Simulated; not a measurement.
## Levels of theory for KNaBr₂ (ordering on rocksalt)

All numbers come from an electronic-structure code. Non-magnetic throughout. Whether this structure exists isn't addressed.

The cell is KNaBr₂, ordered on the rocksalt lattice (R-3m) with 4 atoms a cell; cell and atoms were relaxed with r2SCAN. The symmetry is R-3m (No. 166, trigonal); a = 4.418 Å, c = 21.961 Å in the conventional setting, 30.94 Å³ an atom. Na has 6 Br at 3.03 Å; K has 6 Br at 3.25 Å; Br has 3 Na at 3.03 Å and 3 K at 3.25 Å.

```
Na K Br
1.0
     2.20921    1.27549    7.32030
    -2.20921    1.27549    7.32030
     0.00000   -2.55098    7.32030
Na K Br
1 1 2
Direct
  0.00000 0.00000 0.00000
  0.50000 0.50000 0.50000
  0.25872 0.25872 0.25872
  0.74128 0.74128 0.74128
```

Relaxed lattice by functional, symmetry kept:

| functional | k mesh | a (Å) | c (Å) | volume (Å³/atom) |
| --- | --- | --- | --- | --- |
| PBE | 6×6×6 | 4.488 | 22.206 | 32.28 |
| r2SCAN | 6×6×6 | 4.418 | 21.961 | 30.94 |

Gaps on the r2SCAN cell, each the least over its mesh and the special points:

| level | k mesh | gap (eV) | kind | edges | least direct gap (eV) | rough cost |
| --- | --- | --- | --- | --- | --- | --- |
| PBE | 8×8×8 | 4.26 | direct | Γ | 4.26 | 14 core-seconds |
| PBE+SOC | 8×8×8 | 4.09 | direct | Γ | 4.09 | 70 core-seconds |
| r2SCAN | 8×8×8 | 4.96 | direct | Γ | 4.96 | 23 core-seconds |
| G0W0@PBE (369 empty bands, 120 eV, 4×4×4) | 4×4×4 | 6.68 | – | Γ (mesh) | – | 15 core-minutes |

PBE: smearing of 0.02 eV; the others have fixed occupations.
Wave cutoffs: 420 eV, 500 eV (r2SCAN).
The G0W0 gap is PBE's gap over the path plus the quasiparticle shift read on the mesh. G0W0 values are finite-basis, finite-mesh values.
Costs come from shared machines and give only the order; PBE's includes the band path.

With r2SCAN the gap is 4.96 eV and direct, at Γ. Spin-orbit coupling changes the PBE gap by -0.16 eV, to 4.09 eV.

For gaps to 0.1 eV, spin-orbit coupling (up to 0.16 eV here) has to be included. All these functionals give a gap of the same kind, direct.

Only the levels marked +SOC include spin-orbit coupling.
